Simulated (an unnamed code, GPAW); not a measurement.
# Ballistic transport through a Pd chain with one Cu atom in line, from relaxation to T(E), part 2 of 4

How well does a Pd chain with one Cu atom in line conduct once its atoms have relaxed, and how much do cheaper levels lose?

GPAW 26.7.0 and the unnamed code; unnamed-code plane waves; relaxation of the junction with the lead ends held (the session's first sound run).

So far. Step 2 (Relaxing the atoms): The relaxation lowered the energy of the cell by 0.0977 eV.

### Step 3. Plane-wave reference (PBE)

A plane-wave run comes first: its basis does not favour the atoms, so it serves as the reference for the orbital bases.

This step: unnamed-code plane waves; Landauer transmission by layers, zero bias (unnamed code).

Contents of input.yaml:

```yaml
crystal:
  lattice:
    - [9.0, 0.0, 0.0]
    - [0.0, 9.0, 0.0]
    - [0.0, 0.0, 42.246]
  atoms:
    - { symbol: Pd, position: [0.5, 0.5, 0.0295886001] }
    - { symbol: Pd, position: [0.5, 0.5, 0.0887658003] }
    - { symbol: Pd, position: [0.5, 0.5, 0.1479430005] }
    - { symbol: Pd, position: [0.5, 0.5, 0.2071202007] }
    - { symbol: Pd, position: [0.5, 0.5, 0.2662974009] }
    - { symbol: Pd, position: [0.5, 0.5, 0.3254746011] }
    - { symbol: Pd, position: [0.5030464327, 0.5205651241, 0.3853250686] }
    - { symbol: Pd, position: [0.4919871204, 0.446179036, 0.4445535776] }
    - { symbol: Cu, position: [0.501776843, 0.5245417738, 0.4999845802] }
    - { symbol: Pd, position: [0.4985858333, 0.4459045042, 0.5554895637] }
    - { symbol: Pd, position: [0.499994883, 0.5211030864, 0.6146740136] }
    - { symbol: Pd, position: [0.5, 0.5, 0.6745253989] }
    - { symbol: Pd, position: [0.5, 0.5, 0.7337025991] }
    - { symbol: Pd, position: [0.5, 0.5, 0.7928797993] }
    - { symbol: Pd, position: [0.5, 0.5, 0.8520569995] }
    - { symbol: Pd, position: [0.5, 0.5, 0.9112341997] }
    - { symbol: Pd, position: [0.5, 0.5, 0.9704113999] }
kpoints:
  mp_grid: { grid: [1, 1, 2] }
hamiltonian:
  xc: pbe
scf:
  occupations: { method: fermi_dirac, width: 0.1 }
output:
  transmission:
    leads: [[0, 1]]
    e_range: [-2, 2]
    de: 0.025
    kmesh: [1, 1]
    reduced_basis: true
  write_potential: true
  write_density: true
  volumetric_format: npy
  elf: true
```

Command:

```
dft run input.yaml --threads 4 --pin off --max-ram 8192MiB --backend cpu --events-out ev --progress --plain --runs-dir out
```

Numbers of over 12 decimals in the logs are rounded to 6 here.

What it wrote:

```text
[...]
Crystal: 17 atoms, lattice volume = 3421.926 Å³
Basis set: ecut = 420 eV, 66897 PW (Γ)
Bands: 185, of which v1, the nominal top of the filled ones, is band 154 counted from 1 (153 counted from 0)
Symmetry: 1 space group operations
[...]
k-points: 2
[...]
SCF iter   1: F=—  HF=-118149.464794 eV  |F-HF|=—  |Δ(HF+E_count)|=         —  Δρ=5.98e-3  dr2=5.79e0  ethr=1.77e-3  ⟨swp⟩=9.0  Hψ=1662  notcnv=0  defer=10
[...]
SCF iter  14: F=-118149.292361 eV  HF=-118149.292361 eV  |F-HF|=4.12e-8  |Δ(HF+E_count)|=   1.95e-7  Δρ=8.71e-7  dr2=4.42e-8  ethr=3.26e-11  ⟨swp⟩=21.0  Hψ=1768  notcnv=0
SCF 1 converged in 14 iterations: F = -118149.292361 eV  dr2 = 4.42e-8
[...]
transmission: 53 of 318 steps passed
transmission: 106 of 318 steps passed
[...]
transmission: 318 of 318 steps passed
WARN: The output density's exchange-correlation potential varies sharply where the density is thin. Do not read a vacuum level from v_tot or v_xc, or from such a field of the output density. On a cell that repeats whose density bears no net charge and no dipole along the vacuum's axis use v_es (v_loc + v_h of the components); under efield.dipole_correction with no amplitude use v_es + v_field, which holds any externa [...]
SCF converged after 14 iterations
Free energy (F): -118149.292361 eV
[...]
Internal energy: -118147.572360 eV  (E = F + TS)
E sigma→0 (E₀):  -118148.432360 eV
Entropy (-TS):   -1.720001 eV (-101.177 meV/atom)
Fermi energy:    -3.464464 eV
[...]
--- Band table (eV) ---
  k-point 0: bands = [... 150 lower, -3.5563, -3.4998, -3.4923, -3.4637, -3.4324, -3.3983, -3.3913, -3.3566, ... 27 higher]
  k-point 1: bands = [... 150 lower, -3.5627, -3.5622, -3.5089, -3.4519, -3.4342, -3.3991, -3.3623, -3.3603, ... 27 higher]
--- Transmission ---
  basis      : 717 plane waves across, 53 finite elements along
  points     : 1, standing for a mesh of 1 x 1
  filling    : by the input's occupations and mesh, since the crystals that have channels conduct as metals do. If one of these is a semiconductor, that mesh has misplaced its level
  energies   : 161 from -2.000000 to 2.000000 eV about the Fermi level, 0.025000 eV apart; the leads are filled to 0.000000 eV, and channels, transmission and decay are at 0.000000 eV
  crystal 0  : Pd1, at the sites [0, 1], period 2.5000 Å, over 30.00 Å; its Hamiltonian steps by up to 0.1 meV
    offset         : up to 0.0000 Å between an atom of the period and one for which it stands
    filled         : 10.6 meV under the level at which it is neutral
    channels       : 4.000000e0 a spin
    conductance    : 3.8153e14 S/m² at 300 K; may be off by some 0.0 % by where its bands' edges are placed, 0.1 % from the distance to neutral
  junction   : crystal 0 to crystal 0, 0.70 to 40.44 Å
    transmission   : 1.594264e0 a spin
    error estimate : 5.691901e-4 a spin from the reduction of the transverse basis, at the most 8.298097e-3 at -0.600000 eV
    conductance    : 1.5081e14 S/m² at 300 K (1.5095e14 on every other energy)
    error estimate : 0.1 % from the energy spacing and 0.0 % from band edges of the leads and from resonances (wavevectors taken as independent; lower de), 0.1 % from the reduction of the transverse basis, 0.0 % from the steps of its leads' Hamiltonians or their offsets (lay more layers), 2.7 % from the distance to neutral
    resistance     : 4.0093e-3 Ω µm² beyond half of each lead's own
```

Run time: 73 s. Hardware: 4 threads of Intel Xeon 6975P-C (Granite Rapids), shared host; peak memory 5.5 GiB; 3.5 min of CPU time.

This step gave:

- free energy: -118149.2924 eV
- lead level: 0 eV from the Fermi level
- transmission at the Fermi level (one spin): 1.594
- open channels of the lead at the Fermi level (one spin): 4
- step of the potential along the lead: 0.1 meV
- offset of the lead: 0 Å
- filling of the lead less its bulk value, in size: 10.6 meV
- conductance: 1.577 G₀

One spin. The transmission, zone mean by energy, zero at the Fermi level:

energy (eV), transmission, zone mean and a bar from the least value:
```
   -2.000       1.12 ###
   -1.800       1.87 ##############
   -1.600       2.24 ###################
   -1.400       2.82 ###########################
   -1.200       2.99 ##############################
   -1.000       2.30 ####################
   -0.875       2.88 ############################
   -0.800       2.71 ##########################
   -0.625       2.66 #########################
   -0.600       2.47 ######################
   -0.400       2.11 #################
   -0.375       2.15 ##################
   -0.200       2.01 ################
    0.000       1.59 ##########
    0.200       0.93 
    0.400       0.94 
    0.600       0.96 
    0.800       0.98 #
    1.000       0.99 #
    1.200       0.99 #
    1.400       1.00 #
    1.600       1.00 #
    1.800       1.00 #
    2.000       1.00 #
```

One spin. The open channels, zone mean by energy, zero at the Fermi level:

energy (eV), open channels, zone mean and a bar from the least value:
```
   -2.000       3.00 ###############
   -1.900       3.00 ###############
   -1.800       3.00 ###############
   -1.700       3.00 ###############
   -1.600       3.00 ###############
   -1.500       3.00 ###############
   -1.400       3.00 ###############
   -1.300       3.00 ###############
   -1.200       3.00 ###############
   -1.100       5.00 ##############################
   -1.000       5.00 ##############################
   -0.900       5.00 ##############################
   -0.800       5.00 ##############################
   -0.700       5.00 ##############################
   -0.600       5.00 ##############################
   -0.500       4.00 ######################
   -0.400       4.00 ######################
   -0.300       4.00 ######################
   -0.200       4.00 ######################
   -0.100       4.00 ######################
    0.000       4.00 ######################
    0.100       4.00 ######################
    0.200       1.00 
    0.300       1.00 
    0.400       1.00 
    0.500       1.00 
    0.600       1.00 
    0.700       1.00 
    0.800       1.00 
    0.900       1.00 
    1.000       1.00 
    1.100       1.00 
    1.200       1.00 
    1.300       1.00 
    1.400       1.00 
    1.500       1.00 
    1.600       1.00 
    1.700       1.00 
    1.800       1.00 
    1.900       1.00 
    2.000       1.00
```

Crystal 0, spin -, k parallel (0, 0); distinct values, listed up to 1.5 1/Å. Im kz of the slowest decaying states against energy, zero at the Fermi level:

| energy (eV) | decay 1 (Å⁻¹) | decay 2 (Å⁻¹) | decay 3 (Å⁻¹) | decay 4 (Å⁻¹) |
| --- | --- | --- | --- | --- |
| -2.0000 | 0.728 | 0.817 | 0.818 | 1.35 |
| -1.7500 | 0.665 | 0.700 | 0.701 | 1.33 |
| -1.5000 | 0.538 | 0.539 | 0.595 | 1.30 |
| -1.2500 | 0.232 | 0.234 | 0.514 | 1.28 |
| -1.0000 | 0.418 | 1.25 | 1.26 | 1.37 |
| -0.7500 | 0.290 | 1.23 | 1.23 | 1.34 |
| -0.5000 | 0.274 | 0.274 | 1.20 | 1.21 |
| -0.2500 | 0.523 | 1.18 | 1.18 | 1.18 |
| 0.0000 | 0.658 | 1.15 | 1.15 | 1.26 |
| 0.2500 | 0.118 | 0.118 | 0.142 | 0.753 |
| 0.5000 | 0.205 | 0.205 | 0.266 | 0.826 |
| 0.7500 | 0.255 | 0.255 | 0.347 | 0.884 |
| 1.0000 | 0.289 | 0.289 | 0.411 | 0.933 |
| 1.2500 | 0.311 | 0.311 | 0.464 | 0.974 |
| 1.5000 | 0.324 | 0.324 | 0.509 | 0.958 |
| 1.7500 | 0.330 | 0.330 | 0.547 | 0.922 |
| 2.0000 | 0.327 | 0.327 | 0.581 | 0.884 |

Crystal 0, spin -, k parallel (0, 0). The Re kz of states that move upwards by energy, zero at the Fermi level:

| energy (eV) | channel 1 (Å⁻¹) | channel 2 (Å⁻¹) | channel 3 (Å⁻¹) | channel 4 (Å⁻¹) | channel 5 (Å⁻¹) |
| --- | --- | --- | --- | --- | --- |
| -2.000 | -0.780 | -0.780 | 0.603 | - | - |
| -1.800 | -0.710 | -0.710 | 0.637 | - | - |
| -1.600 | -0.646 | -0.646 | 0.672 | - | - |
| -1.400 | -0.585 | -0.585 | 0.707 | - | - |
| -1.200 | -0.527 | -0.527 | 0.744 | - | - |
| -1.000 | -0.470 | -0.470 | 0.492 | 0.493 | 0.783 |
| -0.800 | -0.413 | -0.413 | 0.756 | 0.756 | 0.826 |
| -0.600 | -0.355 | -0.354 | 0.873 | 1.12 | 1.12 |
| -0.400 | -0.293 | -0.293 | 0.205 | 0.927 | - |
| -0.200 | -0.226 | -0.225 | 0.335 | 0.993 | - |
| 0.000 | -0.140 | -0.140 | 0.425 | 1.08 | - |
| 0.200 | 0.497 | - | - | - | - |
| 0.400 | 0.557 | - | - | - | - |
| 0.600 | 0.609 | - | - | - | - |
| 0.800 | 0.655 | - | - | - | - |
| 1.000 | 0.695 | - | - | - | - |
| 1.200 | 0.732 | - | - | - | - |
| 1.400 | 0.765 | - | - | - | - |
| 1.600 | 0.796 | - | - | - | - |
| 1.800 | 0.825 | - | - | - | - |
| 2.000 | 0.853 | - | - | - | - |

The electrostatic potential energy of an electron (with the applied field's), less the Fermi level, planar mean oscillates, so the rows of the table below give means over windows of 2.49 Å about each position, cut where the curve ends. Its first 14 maxima inside the range that stand out by 2 % of the span (Å: eV): 2.5: 5.04, 5.0: 5.04, 7.5: 5.04, 10.0: 5.03, 12.5: 5.03, 15.0: 5.01, 17.5: 4.91, 19.9: 4.92, 22.3: 4.92, 24.8: 4.91, 27.3: 5.01, 29.8: 5.03, 32.3: 5.03, 34.8: 5.04. Its first 14 minima: 1.3: 3.42, 3.8: 3.42, 6.3: 3.42, 8.8: 3.41, 11.3: 3.40, 13.8: 3.39, 16.3: 3.33, 18.8: 3.31, 21.1: 3.68, 23.5: 3.31, 26.0: 3.33, 28.5: 3.39, 31.0: 3.40, 33.4: 3.41.

Electrostatic potential energy of an electron (with the applied field's), less the Fermi level, planar mean against z; means over each step:

z (Å), electrostatic potential energy of an electron (with the applied field's), less the Fermi level, planar mean (eV) and a bar from the least value:
```
     1.25       4.29 ################
     3.74       4.29 ################
     6.23       4.29 ################
     8.71       4.28 ###############
    11.21       4.28 ##############
    13.70       4.27 #############
    16.19       4.21 #####
    18.68       4.18 
    21.17       4.38 ##############################
    23.66       4.18 
    26.15       4.22 #####
    28.64       4.27 #############
    31.13       4.28 ##############
    33.62       4.28 ###############
    36.10       4.29 ################
    38.59       4.29 ################
    41.09       4.21 ####
```

The valence density, planar mean oscillates, so the rows of the table below give means over windows of 2.49 Å about each position, cut where the curve ends. Its first 14 maxima inside the range that stand out by 2 % of the span (Å: e/Å³): 1.3: 0.209, 3.8: 0.209, 6.3: 0.210, 8.8: 0.210, 11.3: 0.210, 13.8: 0.211, 16.3: 0.211, 18.8: 0.211, 21.1: 0.331, 23.5: 0.211, 26.0: 0.211, 28.5: 0.211, 31.0: 0.210, 33.4: 0.210. Its first 14 minima: 2.5: 0.0148, 5.0: 0.0148, 7.5: 0.0149, 10.0: 0.0149, 12.5: 0.0149, 15.0: 0.0144, 17.5: 0.0144, 20.1: 0.0147, 22.1: 0.0146, 24.8: 0.0144, 27.3: 0.0144, 29.8: 0.0149, 32.3: 0.0149, 34.8: 0.0149.

Table of valence density, planar mean by z; means over each step:

| z (Å) | valence density, planar mean (e/Å³) |
| --- | --- |
| 1.25 | 0.0892 |
| 3.74 | 0.0892 |
| 6.23 | 0.0892 |
| 8.71 | 0.0892 |
| 11.21 | 0.0892 |
| 13.70 | 0.0891 |
| 16.19 | 0.0891 |
| 18.68 | 0.0893 |
| 21.17 | 0.0959 |
| 23.66 | 0.0892 |
| 26.15 | 0.0891 |
| 28.64 | 0.0892 |
| 31.13 | 0.0892 |
| 33.62 | 0.0892 |
| 36.10 | 0.0892 |
| 38.59 | 0.0892 |
| 41.09 | 0.0967 |

Valence density in the cb plane at fractional x = 0.492, with atoms of Pd and Cu within 0.2 Å of it. It is the smooth field of the valence electrons, not physical close to the nuclei.

Ten steps, logarithmic in the rise over the least value, from '0' (0 e/Å³) to '9' (39 e/Å³), each cell a mean:
```
00000000000000000000000000000000000000000000
00000000000000000000000000000000000000000000
00000000000000000000000000000000000000000000
00000000000000000000000000000000000000000000
00000000000000000000000000000000000000000000
00000000000000000000000000000000000000000000
00000000000000000000000000000000000000000000
00000000000000000000000000000000000000000000
00000100000121000000000001100000000001111000
21012331112454210000000135420000000013553101
42125664113676411122211269841112211125775212
52146775214677421356521269951135642126776313
52136764213565312477641146631257763124664212
31124542101233111477641112211257763112332101
10001211000010001356521000000135642000110000
00000000000000000122210000000012210000000000
00000000000000000000000000000000000000000000
00000000000000000000000000000000000000000000
00000000000000000000000000000000000000000000
00000000000000000000000000000000000000000000
00000000000000000000000000000000000000000000
00000000000000000000000000000000000000000000
00000000000000000000000000000000000000000000
00000000000000000000000000000000000000000000
```
Columns run along c (16.0 Å, from fractional 0.28 to 0.66 of the cell), rows up along b (9.0 Å). Atoms in or near the plane, at fractional coordinates: Pd at (0.33, 0.50), Pd at (0.39, 0.52), Pd at (0.44, 0.45), Cu at (0.50, 0.52), Pd at (0.56, 0.45), Pd at (0.61, 0.52).

Electrostatic potential energy in the cb plane at fractional x = 0.492, with atoms of Pd and Cu within 0.2 Å of it. With pseudopotentials it is smooth inside the atoms' cores, unlike the true potential.

Values in eV, 13 rows by 16 columns, each cell a mean:
```
  2   2   2   2   2   2   2   2   2   2   2   2   2   2   2   2
  2   2   2   2   2   2   2   2   2   2   2   2   2   2   2   2
  2   2   2   2   2   2   2   2   2   2   2   2   2   2   2   2
  2   1   1   1   1   1   2   2   1   1   1   2   2   1   1   1
  0  -2  -2  -1  -8  -2   1   1  -1  -7   0   1   1  -4  -7   0
-12 -24 -29 -11 -46 -16  -5  -6 -15 -44  -7  -8  -4 -26 -41  -8
-23 -38 -44 -14 -50 -19 -32 -37 -18 -46 -13 -44 -22 -30 -45 -12
 -7 -15 -19  -3 -13  -5 -35 -40  -4  -8  -8 -47 -24  -7 -11  -3
  1   0   0   1   1   0  -8  -9   0   1  -1 -12  -5   1   1   1
  2   2   2   2   2   1   1   0   1   2   1   0   1   1   2   2
  2   2   2   2   2   2   1   1   2   2   2   1   1   2   2   2
  2   2   2   2   2   2   2   2   2   2   2   2   2   2   2   2
  2   2   2   2   2   2   2   2   2   2   2   2   2   2   2   2
```
Columns run along c (16.0 Å, from fractional 0.28 to 0.66 of the cell; values clipped at the 3rd and 97th percentile), rows up along b (9.0 Å). Atoms in or near the plane, at fractional coordinates: Pd at (0.33, 0.50), Pd at (0.39, 0.52), Pd at (0.44, 0.45), Cu at (0.50, 0.52), Pd at (0.56, 0.45), Pd at (0.61, 0.52).

ELF in the cb plane at fractional x = 0.492, with atoms of Pd and Cu within 0.2 Å of it. It is the smooth field of the valence electrons, not physical close to the nuclei.

Ten even steps from '0' (0.00) to '9' (0.76), each cell a mean:
```
00000000000000000000000000000000000000000000
00000000000000000000000000000000000000000000
00000000000000000000000000000000000000000000
00000000000000000000000000000000000000000000
00000000000000000000000011110000000000000000
00000000000010000000001112111000000000010000
11111111111111100000011222221110000011111111
11111111111222111111112222222211111111221111
22222222222343211111222222222221111112443222
32234553223666422222232123322322222225665322
63246665325656522344432248722334432236556423
63256456335645532466643249832356664246446424
63246566324666523664653224322365464236666324
52235664223455322564653222222365464224554223
22223432222222212466642232222256663122222222
21112221111111111245421123321134532111111111
11111111111111001122211112211112221001111111
10001110000000000111110001100011110000000000
00000000000000000000000000000000000000000000
00000000000000000000000000000000000000000000
00000000000000000000000000000000000000000000
00000000000000000000000000000000000000000000
00000000000000000000000000000000000000000000
00000000000000000000000000000000000000000000
```
Columns run along c (16.0 Å, from fractional 0.28 to 0.66 of the cell), rows up along b (9.0 Å). Atoms in or near the plane, at fractional coordinates: Pd at (0.33, 0.50), Pd at (0.39, 0.52), Pd at (0.44, 0.45), Cu at (0.50, 0.52), Pd at (0.56, 0.45), Pd at (0.61, 0.52).

T at the Fermi level is 1.59 of 4 open channels a spin.

(Part 2 of 4 ends here.)

[Logs are printed without paths, hosts, clocks, repeated set-up lines and the standing remarks that a program may print on its own settings, such as how far it seeks lower states.]

[Hosts, paths, dates, database ids (printed as entryN), source tags and the programs' standing remarks are cut or masked in the printed files.]
